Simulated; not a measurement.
What a trial cell of Si5Mo2 relaxes into

All numbers below come from DFT PBE, scalar-relativistic, plane waves, PAW. Cutoff 420 eV, Gaussian smearing, Γ-centred meshes. Cell and atoms relax first on a coarse mesh, the cell is then made exact in the group found at 0.06 to 0.08 Å, and last on a converged mesh; the steps can't lower the symmetry of their start. No spin polarisation.

The guess for Si5Mo2 was made by a generator: random cell by space group and Wyckoff sites (P-3m1, No. 164). The dimensions are guesses.

```
CELL_PARAMETERS angstrom
4.93019 0.00000 0.00000
-2.46509 4.26967 0.00000
0.00000 0.00000 6.24873
ATOMIC_POSITIONS crystal
Si 0.00000 0.00000 0.23824
Si 0.00000 0.00000 0.76176
Si 0.50000 0.00000 0.00000
Si 0.00000 0.50000 0.00000
Si 0.50000 0.50000 0.00000
Mo 0.33333 0.66667 0.73418
Mo 0.66667 0.33333 0.26582
```

Formation energies are uncorrected and refer to the elements' standard structures at the same level.

Problem. Describe the relaxed structure.

Solution. The symmetry goes from P-3m1 (No. 164) to P6/mmm (No. 191). The volume per atom shrinks by 25.1 %, from 18.8 to 14.1 Å³. The shortest distance goes from 2.19 Å (Si–Mo) to 2.20 Å (Si–Si). The end is written in a standard setting, so origin, axes and order of atoms can differ from the start's. Conventional cell: a = 5.038 Å, c = 4.480 Å. Si on a site of symmetry 6mm has 2 Si at 2.20–2.28 Å, 6 Si at 2.77 Å and 6 Mo at 3.11 Å; Si on a site of symmetry mmm is surrounded by 4 Si at 2.52 Å, 4 Mo at 2.67 Å and 4 Si at 2.77 Å; Mo is surrounded by 6 Si at 2.67 Å, 3 Mo at 2.91 Å and 6 Si at 3.11 Å.

```
Si Mo
1.0
     5.03786    0.00000    0.00000
    -2.51893    4.36292    0.00000
     0.00000    0.00000    4.47978
Si Mo
5 2
Direct
  0.00000 0.00000 0.25489
  0.00000 0.00000 0.74511
  0.50000 0.00000 0.00000
  0.00000 0.50000 0.00000
  0.50000 0.50000 0.00000
  0.33333 0.66667 0.50000
  0.66667 0.33333 0.50000
```

Problem. How does it come out in energy, and is it a metal?

Solution. The formation energy is +0.34 eV/atom and the gap on the 6×6×8 mesh of the 7-atom cell is 0 eV (a metal).

A positive value: parting into the elements would lower its energy.

The last run used Gaussian smearing of 0.10 eV. A structure relaxed within its symmetry needn't be a true minimum. Another cell of the same search, in P1, lies 0.44 eV/atom lower, so this cell isn't the stable form at this level.

Wall time of the runs with 7 atoms in the input, where recorded: PBE single point, 16 s; PBE cell relaxation (4 runs), 20 s to 4.1 min each. They ran on one thread of Arm Neoverse V2. Launch command: `dft run input.yaml --threads 1 --pin off --max-ram 2560MiB --backend cpu --events-out ev --progress --plain --runs-dir out`. The times give a sense of scale, and aren't a controlled comparison. The hosts were shared, so the times are rough. The program was a development build.
